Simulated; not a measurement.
Level of theory: DFT PBE, scalar-relativistic, plane waves, PAW. Settings: cutoff 420 eV, Γ-centred meshes spaced at most about 0.3 Å⁻¹ (2π included), Gaussian smearing. No spin polarisation.

These are static total energies at zero pressure.

Two relaxed structures of Sc2GaN3:

A.

```
CELL_PARAMETERS angstrom
-1.68923 1.68923 7.17170
1.68923 -1.68923 7.17170
1.68923 1.68923 -7.17170
ATOMIC_POSITIONS crystal
Sc 0.66281 0.66281 0.00000
Sc 0.33719 0.33719 0.00000
Ga 0.00000 0.00000 0.00000
N 0.25000 0.75000 0.50000
N 0.92344 0.42344 0.50000
N 0.57656 0.07656 0.50000
```

B.

```
CELL_PARAMETERS angstrom
3.15635 0.00000 0.00000
-1.57817 2.73348 0.00000
0.00000 0.00000 7.57621
ATOMIC_POSITIONS crystal
Sc 0.33333 0.66667 0.32667
Sc 0.66667 0.33333 0.67333
Ga 0.00000 0.00000 0.00000
N 0.33333 0.66667 0.84194
N 0.66667 0.33333 0.15806
N 0.00000 0.00000 0.50000
```

Task: Which is lower in energy, and by how much?

Result: B is lower, by 74 meV/atom. A has Sc and Ga ordered on zinc blende sites, space group I-4m2 (No. 119), 13.6 Å³/atom and a gap of 2.27 eV on its mesh; B has Sc and Ga ordered on rock salt sites, space group P-3m1 (No. 164), 10.9 Å³/atom and a gap of 0.84 eV. Counting N atoms around Ga and Sc (those within 1.25 times the shortest such distance or 1.15 times the sum of covalent radii, 1.27 where that leaves under three), A has Sc 4, Ga 4 and B has Sc 6, Ga 6. The denser one is the lower, and pressure would at first widen the difference. Both come from invented guesses. Shaken at random and relaxed again, B came back.

Kohn–Sham gaps at this level usually fall short of measured ones. Cells without such a test can be saddle points.
